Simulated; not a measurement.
# HfS2: the band gap up the ladder of functionals

One table from this session's results is given with a row withheld; the runs are named, their logs left out.

The runs shown are made with an electronic-structure code. PAW datasets, plane waves. No spin polarisation and no zero-point or thermal motion.

## The structure to begin with

The cell was relaxed beforehand with r2SCAN+rVV10.

It is trigonal, P-3m1 (No. 164); conventional cell a = 3.630 Å, c = 5.878 Å, 22.36 Å³ an atom. Hf has 6 S at 2.54 Å; S has 3 Hf at 2.54 Å.

The structure in full:

Space group P-3m1 (No. 164). a = 3.630 Å, b = 3.630 Å, c = 5.878 Å, α = 90.00°, β = 90.00°, γ = 120.00°
| atom | site | symmetry | x | y | z |
| --- | --- | --- | --- | --- | --- |
| Hf | 1a | -3m. | 0.0000 | 0.0000 | 0.0000 |
| S | 2d | 3m. | 0.3333 | 0.6667 | 0.2446 |

The first run:

The input, input.yaml:

```yaml
crystal:
  lattice:
    - [3.6302934612, 0.0, 0.0]
    - [-1.8151467306, 3.1439263606, 0.0]
    - [0.0, 0.0, 5.8783536162]
  atoms:
    - { symbol: Hf, position: [0.0, 0.0, 0.0] }
    - { symbol: S, position: [0.3333333333, 0.6666666667, 0.2446282338] }
    - { symbol: S, position: [0.6666666667, 0.3333333333, 0.7553717662] }
kpoints:
  mp_grid: { grid: [12, 12, 4] }
  band_path:
    path:
      - [[0.0, 0.0, 0.0], [0.5, 2.04133011156e-17, -1.841448830945e-33], [0.3333333333333, 0.3333333333333, -7.560570524395e-34], [0.0, 0.0, 0.0], [3.327159335786e-50, -1.57124304668e-50, 0.5], [0.5, 2.04133011156e-17, 0.5], [0.3333333333333, 0.3333333333333, 0.5], [3.327159335786e-50, -1.57124304668e-50, 0.5]]
      - [[0.5, 2.04133011156e-17, 0.5], [0.5, 2.04133011156e-17, -1.841448830945e-33]]
      - [[0.3333333333333, 0.3333333333333, 0.5], [0.3333333333333, 0.3333333333333, -7.560570524395e-34]]
    npoints: 10
hamiltonian:
  xc: pbe
scf:
  occupations: { method: fermi_dirac, width: 0.02 }
  n_extra_bands: 4
output:
  forces: true
  stress: true
  eigenvalues: true
  write_density: true
  write_potential: true
  elf: true
  volumetric_format: npy
```

Run with:

```
$ dft run input.yaml --threads 4 --pin off --max-ram 7372MiB --backend cpu --events-out ev --progress --plain --runs-dir out
```

Among the steps run: PBE bands along the symmetry lines; r2SCAN; HSE06; PBE+SOC at the same geometry; PBE0; Single point with LDA; G0W0 on PBE; Quasiparticle levels, G0W0@PBE; DDH-PBE0 at the same geometry; HSE06+SOC at the same geometry; r2SCANh at the same geometry; Single point with LC-ωPBE.

One of the session's tables, all rows but one given; the rest of the session is left out.

| level | gap (eV) |
| --- | --- |
| PBE | 1.03 |
| r2SCAN | 1.34 |
| HSE06 | 1.85 |
| PBE+SOC | 1.02 |
| PBE0 | 2.54 |
| LDA | 0.87 |
| G0W0@PBE (200 empty bands) | 1.90 |
| G0W0@PBE (497 empty bands) | 1.95 |
| DDH-PBE0 | 1.72 |
| HSE06+SOC | ? |
| r2SCANh | 1.90 |
| LC-ωPBE | 6.55 |

**Question.** Estimate the row for HSE06+SOC.

**Answer.** gap (eV): 1.84. In the column «gap (eV)» it lies between DDH-PBE0 (1.72) and HSE06 (1.85).

Meshes: PBE 12×12×4, r2SCAN 12×12×4, HSE06 6×6×4, PBE+SOC 12×12×4, PBE0 6×6×4, LDA 12×12×4, DDH-PBE0 6×6×4, HSE06+SOC 6×6×2, r2SCANh 6×6×4, LC-ωPBE 6×6×4.

Limits of these values: Warnings in the runs' records: stress exchange threshold loose, stress scf threshold loose.

Cost: 12 timed runs behind this (inputs of 3 atoms) took 1.3 s to 3.2 min of wall time each (median 34 s), on 4 threads of Intel Xeon Platinum 8488C (Sapphire Rapids). Of these: LDA single point, 1.3 s; PBE band structure, 1.7 s; r2SCAN single point, 2.7 s; PBE0 single point, 39 s; HSE06 single point, 40 s; r2SCANh single point, 56 s. The times give a sense of scale, and aren't a controlled comparison. The hosts were shared, and the program was a development build.
